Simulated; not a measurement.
Structure: AlBSb₂, ordered on the zincblende lattice (I-42d) with 8 atoms a cell, at its r2SCAN minimum. It is tetragonal, I-42d (No. 122); a = 5.783 Å, c = 11.158 Å in the conventional setting, 23.32 Å³ an atom. B is surrounded by 4 Sb at 2.32 Å; Sb is surrounded by 2 B at 2.32 Å and 2 Al at 2.66 Å; Al is surrounded by 4 Sb at 2.66 Å.

3 runs of the program on this cell differ in the functional (and in the settings that go with it). Levels are in eV from each run's valence top; v1 is the last filled band, c1 the first empty one.

Run A, mean stress 0.0 GPa (compression positive):
```tsv
point	v4	v3	v2	v1	c1	c2
Γ	-2.76	-0.01	0.00	0.00	0.96	0.99
X	-1.34	-1.34	-1.07	-1.07	1.36	1.36
P	-1.40	-1.40	-1.34	-1.34	1.98	1.98
```

Run B, mean stress +1.1 GPa (compression positive):
```tsv
point	v4	v3	v2	v1	c1	c2
Γ	-2.60	-0.01	0.00	0.00	0.75	0.78
X	-1.25	-1.25	-0.99	-0.99	1.11	1.11
P	-1.31	-1.31	-1.25	-1.25	1.78	1.78
```

Run C, mean stress -0.8 GPa (compression positive):
```tsv
point	v4	v3	v2	v1	c1	c2
Γ	-2.85	-0.01	0.00	0.00	1.25	1.30
X	-1.37	-1.37	-1.09	-1.09	1.72	1.72
P	-1.43	-1.43	-1.36	-1.36	2.40	2.40
```

Q: Match the runs to PBE, r2SCAN, HSE06.

A: A is r2SCAN, B is PBE, C is HSE06. In order of the gap: PBE 0.65, r2SCAN 0.85, HSE06 1.14 eV. The stress vanishes for r2SCAN, which relaxed the cell.

No spin polarisation and no zero-point or thermal motion; the cell was built from a prototype and may be hypothetical.

No spin-orbit coupling is included; it can move band edges with weight on the heavy atoms by tenths of an eV.

The program warns that its thresholds are loose for a hybrid's stress.

Wall-clock times with 8 atoms in the input: PBE band structure, 16 s; r2SCAN single point, 18 s; PBE relaxation, 35 s; r2SCAN relaxation, 65 s; HSE06 single point, 3.8 min. They ran on 4 threads of Arm Neoverse V1. Launch command: `dft run input.yaml --threads 4 --pin off --max-ram 6451MiB --backend cpu --events-out ev --progress --plain --runs-dir out`. Each time covers all that its run computed. The hosts were shared with other jobs. The program was a development build.
